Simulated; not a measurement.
Method: DFT PBE, scalar-relativistic, plane waves, PAW. All cells share a 420 eV cutoff and Γ-centred k meshes spaced at most about 0.3 Å⁻¹ (about 0.25 or finer for metals, 2π included). No spin polarisation.

Each guess is relaxed in cell and atoms at zero pressure, on a coarse mesh first where it starts far from rest and then on a converged one. The steps can't lower the symmetry of the start, but it can rise. Energies are static (0 K, no zero-point motion).

Two unrelaxed guesses for ZnGa2O2:

A.

```xyz
10
Lattice="-2.9119 2.9119 4.5163 2.9119 -2.9119 4.5163 2.9119 2.9119 -4.5163" Properties=species:S:1:pos:R:3 pbc="T T T"
Zn    0.0000    0.0000    0.0000
Zn    0.0000    2.9119    2.2581
Ga    0.0000    1.4560    1.1291
Ga   -1.4560    2.9119    3.3872
Ga    1.4560    2.9119    3.3872
Ga    0.0000    4.3679    1.1291
O     0.0000    0.0000    6.3702
O     2.9119    0.0000    4.1121
O     0.0000    0.0000    2.6624
O     2.9119    0.0000    0.4042
```

B.

```xyz
5
Lattice="3.7124 0.0000 0.0000 0.0000 3.7124 0.0000 0.0000 0.0000 4.9080" Properties=species:S:1:pos:R:3 pbc="T T T"
Zn    0.0000    0.0000    0.0000
Ga    1.8562    1.8562    3.5569
Ga    1.8562    1.8562    1.3511
O     1.8562    0.0000    2.4540
O     0.0000    1.8562    2.4540
```

Question: Where do they end, and which end is lower?

Answer: A ends lower, by 96 meV/atom. A: I4_1/amd at 15.3 Å³/atom → I4_1/amd at 26.9 Å³/atom; B: P4/mmm at 13.5 Å³/atom → P4/mmm at 13.1 Å³/atom. Counting O atoms around Ga and Zn (those within 1.25 times the shortest such distance or 1.15 times the sum of covalent radii; a plus sign parts nearer from farther groups; the shortest distance is added where it is long for a bond), the end of A has Zn 4+2 from 2.9 Å, Ga 2 and the end of B has Zn 8 from 3.1 Å, Ga 4. End of A. Conventional cell: a = 5.410 Å, c = 18.364 Å. Zn has 4 Ga at 2.66 Å and 4 O at 2.88 Å; around Ga lie 2 O at 1.88 Å and 2 Zn at 2.66 Å; O is surrounded by 2 Ga at 1.88 Å and 2 Zn at 2.88 Å. End of B. Conventional cell: a = 3.639 Å, c = 4.945 Å. Zn is surrounded by 8 Ga at 2.87 Å and 8 O at 3.07 Å; Ga is surrounded by 4 O at 2.18 Å, 1 Ga at 2.39 Å, 1 Ga at 2.55 Å and 4 Zn at 2.87 Å; around O lie 4 Ga at 2.18 Å, 4 O at 2.57 Å and 4 Zn at 3.07 Å.

Ends held by symmetry can be saddle points. Neither end is the lowest form computed: that has space group I4/mcm (No. 140) and lies 160 meV/atom below the better end. Some candidate types were left out of the draw beforehand, so a known form may be missing.
